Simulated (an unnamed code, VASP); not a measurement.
This is a calculation of MgSe for the unnamed code.

File input.yaml:

```yaml
crystal:
  lattice:
    - [3.05410226, 0.0, 0.0]
    - [0.0, 3.1121116, 0.0]
    - [0.0, 0.0, 4.87711312]
  atoms:
    - { symbol: Mg, position: [0.0, 0.0, 0.0] }
    - { symbol: Se, position: [0.0, 0.5, 0.5] }
hamiltonian:
  xc: pbe
  pseudopotentials: { kind: paw }
kpoints:
  mp_grid: { grid: [9, 9, 6] }
scf:
  occupations: { method: fermi_dirac, width: 0.05 }
output:
  forces: true
  stress: true
  eigenvalues: true
```

Potentials or basis: unnamed-code PAW.

Command:

```bash
$ dft run input.yaml --threads 1 --pin off --max-ram 3584MiB --backend cpu --events-out ev --progress --plain --runs-dir out
```

Problem. Translate it to VASP 6.6.1. Potentials there: VASP PAW PBE potentials, release 64 (Mg, Se).

Solution. As run (the cutoff follows the program's own potentials):

The input INCAR:

```
PREC     = Accurate       # precision mode
ENCUT    = 520            # plane-wave cutoff, eV
EDIFF    = 1E-7           # SCF threshold, eV
ISMEAR   = -1             # smearing method
SIGMA    = 0.05           # smearing width, eV
LREAL    = F              # projectors in reciprocal space
LASPH    = T              # aspherical terms in the spheres
NELM     = 80             # most SCF steps
ALGO     = Normal         # electronic algorithm
ISIF     = 2              # what is computed and relaxed
LWAVE    = F              # write WAVECAR
LCHARG   = F              # write CHGCAR
GGA      = PE             # functional
NBANDS   = 11             # bands
```

KPOINTS

```
Automatic mesh
0
Gamma
  9 9 6
```

Contents of POSCAR:

```
MgSe
1.0
    3.0541022600      0.0000000000      0.0000000000
    0.0000000000      3.1121116000      0.0000000000
    0.0000000000      0.0000000000      4.8771131200
Mg Se
1 1
Direct
    0.0000000000      0.0000000000      0.0000000000
    0.0000000000      0.5000000000      0.5000000000
```

Potentials or basis: VASP PAW PBE potentials, release 64 (Mg, Se).

The run is started by

```bash
$ cat potpaw_PBE.64/Mg/POTCAR potpaw_PBE.64/Se/POTCAR > POTCAR
$ mpirun -np 1 vasp_std > vasp.out
```

Both were run:

|  | VASP | unnamed code | unnamed code less VASP |
| --- | --- | --- | --- |
| gap on the k mesh at the Fermi level (eV) | none | none | - |
| pressure (GPa) | -0.3 | -0.2 | +0.08 |
| largest component of the traceless stress (GPa) | 5.99 | 6.00 | +0.011 |

A gap of «none» marks a metal or a gap that the smearing closes. The functional is the same, so the differences come from potentials, cutoffs and numerics. The two sets of potentials don't hold the same shells in valence.

Time and hardware:

|  | unnamed code | VASP |
| --- | --- | --- |
| wall time | 2.5 s | not given |
| run on | 1 thread | 1 core |
| processor | Intel Xeon at 2.3 GHz | Intel Xeon Platinum 8375C (Ice Lake) |
| launch command | `dft run input.yaml --threads 1 --pin off --max-ram 3584MiB --backend cpu --events-out ev --progress --plain --runs-dir out` | `mpirun -np 1 vasp_std > vasp.out` |

Each time is that of a single run on a shared host, so it is rough. A run may also have computed things that aren't shown. The unnamed code was a development build. These times show the scale of the cost.
